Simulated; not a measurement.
# PaH3 (BiF3 type): response to moved atoms and strain

How does PaH3 (BiF3 type) push back when it is distorted? Each run changes the relaxed cell in one way. This structure was made by substitution into a known type, so it needn't be the compound's stable form.

Program: an electronic-structure code. Level of theory: DFT PBEsol, scalar-relativistic, plane waves, PAW. These are calculated values, not measurements.

1 further run of the same task is left out (for a known fault of the program).

**1. The starting structure**

It takes space group Fm-3m (No. 225, cubic). The conventional cell has a = 5.237 Å, b = 5.237 Å, c = 5.237 Å, α = 90.00°, β = 90.00°, γ = 90.00°. Around Pa (site symmetry m-3m) lie 8 H at 2.27 Å. H (site symmetry m-3m) has 8 H at 2.27 Å as nearest neighbours. H (site symmetry -43m) is surrounded by 4 Pa at 2.27 Å and 4 H at 2.27 Å.

Coordinates:

```xyz
4
Lattice="0.0000 2.6184 2.6184 2.6184 0.0000 2.6184 2.6184 2.6184 0.0000" Properties=species:S:1:pos:R:3 pbc="T T T"
Pa    0.0000    0.0000    0.0000
H     2.6184    2.6184    2.6184
H     1.3092    1.3092    1.3092
H     3.9276    3.9276    3.9276
```

This cell comes from an earlier session at PBEsol: 8.976 Å³/atom at -0.09 GPa, on a 10×10×10 mesh.

The changes: atom 1 (Pa) moved 0.2 Å along z; strain e4 = +0.03, atoms carried along.

**2. Atom 1 (Pa) moved 0.2 Å along z**

input.yaml reads:

```yaml
crystal:
  lattice:
    - [0.0, 2.6183897158, 2.6183897158]
    - [2.6183897158, 0.0, 2.6183897158]
    - [2.6183897158, 2.6183897158, 0.0]
  atoms:
    - { symbol: Pa, position: [0.0381914118, 0.0381914118, -0.0381914118], spin: 1.0 }
    - { symbol: H, position: [0.5, 0.5, 0.5] }
    - { symbol: H, position: [0.25, 0.25, 0.25] }
    - { symbol: H, position: [0.75, 0.75, 0.75] }
basis:
  ecutwfc: 420
  ecutrho_ratio: 4
kpoints:
  mp_grid: { grid: [10, 10, 10] }
hamiltonian:
  xc: pbesol
scf:
  occupations: { method: gaussian, width: 0.05 }
  lower_state_search: "off"
output:
  forces: true
  stress: true
  eigenvalues: true
  populations: true
  write_density: true
  write_potential: true
  elf: true
  volumetric_format: npy
magnetization:
  spin_polarized: true
checkpoint:
  read: start.run
  write: ck
  compress: false
  write_wavefunctions: false
  write_every: 100000
```

start.run holds the converged state of the cell before the atoms were moved.

Started as:

```sh
$ dft run input.yaml --threads 4 --pin off --max-ram 4096MiB --backend cpu --events-out ev --progress --plain --runs-dir out
```

After this run come: Strain e4 = +0.03, atoms carried along.

What does the calculation give? Wanted: for each run, change; change of free energy; largest force; largest change of stress.

As calculated:

| change | change of free energy (meV/atom) | largest force (eV/Å) | largest change of stress (GPa) |
| --- | --- | --- | --- |
| atom 1 (Pa) moved 0.2 Å along z | 27.79 | 1.140 | 2.46 |
| strain e4 = +0.03, atoms carried along | 1.01 | 0.108 | 1.04 |

Moving atom 1 by 0.20 Å meets a restoring force of 1.140 eV/Å along the move, a force constant of about 5.7 eV/Å². The strain e4 = +0.03 changes that stress component by -1.04 GPa (compression positive), a ratio of 35 GPa; that is a secant over a finite strain with the atoms carried along, not the elastic constant. No change lowers the energy by more than 0.5 meV/atom; other distortions weren't tried. Spin–orbit coupling is left out, though the cell holds Pa; in elements this heavy it can shift levels and gaps by tenths of an eV.

Time and hardware: 3 timed runs behind this (inputs of 4 atoms) took 3.5 to 7.2 s of wall time each, on 4 threads of Arm Neoverse V2. The hosts were shared, so the times are rough. The program was a development build.
